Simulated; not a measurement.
The calculation used an electronic-structure code, DFT PBE, scalar-relativistic, plane waves, PAW. Cutoff 420 eV, Γ-centred meshes of about 0.25 Å⁻¹ or finer for metals and 0.3 Å⁻¹ for insulators (2π included), Gaussian smearing. No spin polarisation.

Relaxed structures of MoW2C4, with energies over the first row. Coordination counts C atoms around Mo and W (those within 1.25 times the shortest such distance or 1.15 times the sum of covalent radii).

```tsv
#	form	sites	V (Å³/atom)	coordination	ΔE (meV/atom)
1	I4/mmm	Mo 2a; W 4d; C 4e, 4c	11.1	Mo 6, W 6	0
2	P-6m2	Mo 1a; W 2g; C 1d, 1f, 2h	10.3	Mo 6, W 3	161
```

A further structure, relaxed alike:

```
Mo W C
1.0
     4.29019    0.00000    0.00000
     0.00000    4.29019    0.00000
     0.00000    0.00000    4.27874
Mo W C
1 2 4
Direct
  0.50000 0.50000 0.00000
  0.00000 0.50000 0.50000
  0.50000 0.00000 0.50000
  0.00000 0.50000 0.00000
  0.50000 0.00000 0.00000
  0.00000 0.00000 0.50000
  0.50000 0.50000 0.50000
```

**Question.** Place it among the others.

**Answer.** It falls between rows 1 and 2, 94 meV/atom above row 1, with space group P4/mmm (No. 123) and 11.3 Å³/atom. Counting C atoms around Mo and W, this cell and row 1 both have Mo 6, W 6. Mo is surrounded by 6 C at 2.14–2.15 Å and 8 W at 3.03 Å; W is surrounded by 6 C at 2.14–2.15 Å, 4 Mo at 3.03 Å and 4 W at 3.03 Å; C on a site of symmetry mmm has 2 W at 2.14 Å and 2 Mo at 2.15 Å; C on a site of symmetry 4/mmm has 4 W at 2.15 Å; 1 more site not described.

Even the lowest cell shown lies +0.47 eV/atom against the elements' standard structures at this level. Spin–orbit coupling, which can matter for W, is left out. Trial moments fell under 0.15 μB along the way in I4/mmm, P4/mmm and P-6m2; another start might hold them. Row 1 has imaginary phonons (to 68i cm⁻¹ on its k mesh, which matters in a metal), so it may be a saddle point. A kick in its own cell came back all the same. With atoms moved at random, the further cell came back. Row 2 had no clear such test and can be a saddle point. Some candidate types were left out of the draw beforehand, so a known form may be missing.

Wall time of the runs, where recorded: PBE single point (3 runs, 7 atoms), 11 to 18 s each on one thread; PBE cell relaxation (3 runs, 7 atoms), 52 to 84 s each on one thread; PBE phonon run, 16 min on 3 threads. They ran on Intel Xeon at 2.7 GHz. Launch command of the longest: `dft run input.yaml --threads 3 --pin off --max-ram 7680MiB --backend cpu --events-out ev --progress --plain --runs-dir out`. Each time covers all that its run computed. The hosts were shared, and the program was a development build.
